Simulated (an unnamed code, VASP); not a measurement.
# Two plane-wave programs on MnS

Contents of INCAR:

```
SYSTEM = MnS
  ALGO = Normal
  EDIFF = 1E-7
  ENCUT = 520
  GGA = PE
  ISIF = 2
  ISMEAR = -1
  ISPIN = 2
  LASPH = .TRUE.
  LCHARG = .FALSE.
  LDAU = .TRUE.
  LDAUJ = 0 0
  LDAUL = 2 -1
  LDAUPRINT = 1
  LDAUTYPE = 2
  LDAUU = 6.09 0
  LMAXMIX = 4
  LORBIT = 11
  LREAL = .FALSE.
  LWAVE = .FALSE.
  MAGMOM = 5 0
  NBANDS = 20
  NELM = 150
  PREC = Accurate
  SIGMA = 0.1
```

Contents of KPOINTS:

```
k-points
0
G
  7 7 7
  0 0 0
```

POSCAR

```
MnS
1.0
    0.0000000000      2.8404420700      2.8404420700
    2.8404420700      0.0000000000      2.8404420700
    2.8404420700      2.8404420700      0.0000000000
Mn S
1 1
Direct
    0.0000000000      0.0000000000      0.0000000000
    0.2500000000      0.2500000000      0.2500000000
```

Input for the unnamed code:

```yaml
crystal:
  lattice:
    - [0.0, 2.84044207, 2.84044207]
    - [2.84044207, 0.0, 2.84044207]
    - [2.84044207, 2.84044207, 0.0]
  atoms:
    - { symbol: Mn, position: [0.0, 0.0, 0.0], spin: 5.0 }
    - { symbol: S, position: [0.25, 0.25, 0.25] }
kpoints:
  mp_grid: { grid: [7, 7, 7], shift: [0, 0, 0] }
  band_path:
    path:
      - [0.0, 0.0, 0.0]
      - [-0.5, -0.5, 0.0]
      - [-0.375, -0.375, 0.25]
      - [-0.375, 0.0, 0.375]
      - [0.0, 0.0, 0.0]
      - [0.0, 0.0, 0.5]
      - [-0.5, -0.25, 0.25]
      - [-0.5, -0.5, 0.0]
    npoints: 8
magnetization:
  spin_polarized: true
scf:
  occupations: { method: fermi_dirac }
  lower_state_search: "off"
  max_iter: 200
hamiltonian:
  pseudopotentials: { kind: paw }
  xc: pbe
  hubbard:
    projectors: all-electron-ortho-atomic
    sites: [{ species: Mn, l: d, u_eff: 6.09 }]
basis:
  ecutwfc: 420
  fft_grid_basis: typed
output:
  forces: true
  stress: true
  eigenvalues: true
  bader: true
  populations: true
  elf: true
  write_potential: true
  volumetric_format: npy
  dos:
    e_range: [-12, 8]
    de: 0.05
    projected: { site_lists: { Mn: [Mn], S: [S] } }
checkpoint:
  read: saved_state
```

The cell was built by a generator and needn't be a form met in nature.

Alike in both runs: task single point; functional PBE; k mesh 7 × 7 × 7; collinear spin; Hubbard terms Mn d U = 6.09 eV.

|  | VASP | unnamed code |
| --- | --- | --- |
| version | VASP 6.6.1 | unnamed code |
| potentials or method | VASP PAW PBE potentials, release 64 (Mn_pv, S) | PAW plane waves |
| plane-wave cutoff (eV) | 520 | 420 |
| occupations | fermi-dirac, width 0.1 eV | fermi-dirac |
| valence electrons in the cell | 19 | 21 |

The unnamed code gave:

- pressure (GPa): 3.5
- net moment per atom (μB): 2.50
- size of the moment on the site where the two differ most (μB): 4.44

Question: Estimate VASP's values.

Answer: Pressure (GPa): 3.5; net moment per atom (μB): 2.50; size of the moment on the site where the two differ most (μB): 4.66.

Site moments also hang on the region over which each program counts them. The programs project onto different local orbitals, so the same U acts differently. The two sets of potentials don't hold the same shells in valence. The unnamed code warned: «stability_check_not_made».

Caveats: an odd mesh through Γ misses points on the zone boundary, where band edges often lie; a cell with one magnetic atom can't hold antiferromagnetic order, which such compounds often take. The state reached can hang on the start; a lower one may exist.
